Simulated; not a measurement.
## Calculated electrostatic potentials at the O nuclei for WO₂ under strain

Cell: a refined structure from the COD, relaxed with PBE at fixed cell and then changed (z compressed by 1 %, ions relaxed).

```xyz
12
Lattice="5.5769 0.0000 0.0000 0.0000 4.8986 0.0000 -2.8900 0.0000 4.8229" Properties=species:S:1:pos:R:3 pbc="T T T"
W     1.2423    4.8641    0.0726
W     2.8896    2.4148    2.3389
W     1.4446    0.0345    4.7503
W    -0.2028    2.4838    2.4841
O    -0.0467    1.0588    1.1546
O     4.1786    3.5081    1.2568
O     2.7336    3.8398    3.6683
O    -1.4918    1.3905    3.5661
O     1.3178    3.4003    1.4198
O     2.8141    0.9510    0.9916
O     1.3690    1.4983    3.4031
O    -0.1272    3.9476    3.8313
```

Atom numbers follow the list; atoms alike are taken as one site, whose name carries the number of the first.

All values are calculated (DFT, PBE, plane waves and PAW, scalar-relativistic, collinear spin, 420 eV cutoff, Γ-centred 8×8×8 k-points, Fermi–Dirac smearing 0.05 eV), not measured. Start moments as typed (μB): 2 on each W, none on the rest.

The potential at a nucleus is that of all electrons and the other nuclei. A higher potential binds the core electrons more strongly, so differences between sites of one element are the initial-state part of core-level shifts.

Task: Rank the O sites by the potential at the nucleus, lowest first, and give each against the lowest.
A. atom 5: 3 W at 1.96–2.01 Å; also 1 W at 3.20 Å
B. atom 9: 3 W at 1.99–2.07 Å; also 1 W at 3.34 Å

Result: B (0.00 V), A (0.34 V).

At this changed cell the PBE pressure is 9 GPa. The start moments die out, and the run ends without spin.

Timing: the run behind this (12 atoms in its input) took 3.4 min of wall time on 4 threads of Intel Xeon Platinum 8259CL (Skylake/Cascade Lake), with a peak memory of 2.6 GiB. Command: `dft run input.yaml --threads 4 --pin off --max-ram 8192MiB --backend cpu --events-out ev --progress --plain --runs-dir out`. The host was shared, and the program was a development build.
